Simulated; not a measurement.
A trial cell of GeSe, before relaxation:

```
CELL_PARAMETERS angstrom
0.00000 3.01896 3.01896
3.01896 0.00000 3.01896
3.01896 3.01896 0.00000
ATOMIC_POSITIONS crystal
Ge 0.00000 0.00000 0.00000
Se 0.75000 0.75000 0.75000
```

Computed with DFT PBE, scalar-relativistic, plane waves, PAW. Cutoff 420 eV, Gaussian smearing, Γ-centred meshes. Cell and atoms relax first on a coarse mesh and then on a finer one. In between, the cell is made exact in the group found at 0.06 Å. In metals the finer mesh still leaves noise of several meV/atom or more. The steps can't lower the symmetry of their start. No spin polarisation.

A guess keeps its type if space group and coordination stay and the shape of the cell changes little (axis ratios within about 15 %, angles within 6°); the volume may change.

Q: Will the relaxed cell still be of the starting type?

A: It keeps its type: symmetry leaves only the cell edge free. The symmetry stays F-43m (No. 216). The end has the zinc blende type. The volume per atom grows by 16.2 %, from 27.5 to 32.0 Å³. The shortest distance goes from 2.61 Å (Ge–Se) to 2.75 Å (Ge–Se). Counting neighbours within 15 % of an atom's shortest distance, the start has Ge 4, Se 4 and the end Ge 4, Se 4.

The last run used a 16×16×16 mesh for its 2-atom cell and Gaussian smearing of 0.10 eV. Symmetry constrained the relaxation, so the result can be a saddle point.

Wall-clock times with 2 atoms in the input, where recorded: PBE single point, 1.4 s; PBE cell relaxation (3 runs), 7 to 53 s each. They ran on one thread of Intel Xeon Platinum 8488C (Sapphire Rapids). Launch command: `dft run input.yaml --threads 1 --pin off --max-ram 2560MiB --backend cpu --events-out ev --progress --plain --runs-dir out`. Each time covers all that its run computed. The hosts were shared with other jobs. The program was a development build.
